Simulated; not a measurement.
Level of theory: DFT PBE, scalar-relativistic, plane waves, PAW, and for the lanthanide a 4f-in-core norm-conserving potential. All cells share a 690 eV cutoff and Γ-centred k meshes spaced at most about 0.3 Å⁻¹ (about 0.25 or finer for metals, 2π included). No spin polarisation in the final relaxations.

Temperature and zero-point effects are left out. All come from trial cells, and lower structures may exist.

Question: Order these relaxed structures of HoZnO₂ by energy, lowest first, with the energy over the lowest of them.
A. Space group P4/mmm (No. 123), tetragonal, a = 3.360 Å, c = 4.603 Å. Ho has 6 O at 2.30–2.38 Å and 8 Zn at 3.31 Å; Zn is surrounded by 6 O at 2.30–2.38 Å and 8 Ho at 3.31 Å; around O on its first site lie 2 Zn at 2.30 Å and 4 Ho at 2.38 Å; around O on its second site lie 2 Ho at 2.30 Å and 4 Zn at 2.38 Å.
B. Space group P-6m2 (No. 187), hexagonal, a = 3.350 Å, c = 6.434 Å. Ho is surrounded by 6 O at 2.29 Å; around Zn lie 2 O at 1.99 Å; O is surrounded by 1 Zn at 1.99 Å, 3 Ho at 2.29 Å and 1 O at 2.45 Å.
C. Space group P4/mmm (No. 123), tetragonal, a = 3.987 Å, c = 3.128 Å. Ho has 8 O at 2.53 Å, 2 Ho at 3.13 Å and 8 Zn at 3.22 Å; around Zn lie 4 O at 1.99 Å, 2 Zn at 3.13 Å and 8 Ho at 3.22 Å; O has 2 Zn at 1.99 Å and 4 Ho at 2.53 Å.
D. Space group P6/mmm (No. 191), hexagonal, a = 4.134 Å, c = 7.560 Å. Around Ho lie 2 O at 2.03 Å; Zn is surrounded by 2 O at 1.75 Å; around O lie 1 Zn at 1.75 Å and 1 Ho at 2.03 Å.

Answer: B (0 meV/atom), A (83 meV/atom), C (122 meV/atom), D (783 meV/atom). Forms: B P-6m2; A Ho and Zn ordered on rock salt sites, P4/mmm; C P4/mmm; D P6/mmm. Counting O atoms around Ho and Zn (those within 1.25 times the shortest such distance or 1.15 times the sum of covalent radii, 1.27 where that leaves under three; the shortest distance is added where it exceeds 1.18 times the sum of covalent radii): B has Ho 6, Zn 2; A has Ho 6, Zn 6 from 2.3 Å; C has Ho 8, Zn 4; D has Ho 2, Zn 2.

In P-6m2, P4/mmm at 13.0 Å³/atom, P4/mmm at 12.4 Å³/atom, P6/mmm an odd number of valence electrons (the lanthanide is held trivalent, its 4f shell in the core) allows no gap without spin; another valence of the lanthanide, a larger cell or a magnetic state could open one. Cells relaxed within their symmetry can be saddle points. Some types were kept out of the candidates beforehand, so the set may lack a known form.

The lanthanide is trivalent by construction, without f bands, f moments or other valences.

Run times: 4 of the runs behind this (PBE cell relaxation; inputs of 4 atoms) took 1.7 to 5.8 min of wall time each, on one thread of Arm Neoverse V1. Launch command: `dft run input.yaml --threads 1 --pin off --max-ram 2560MiB --backend cpu --events-out ev --progress --plain --runs-dir out`. The hosts were shared with other jobs. The program was a development build.
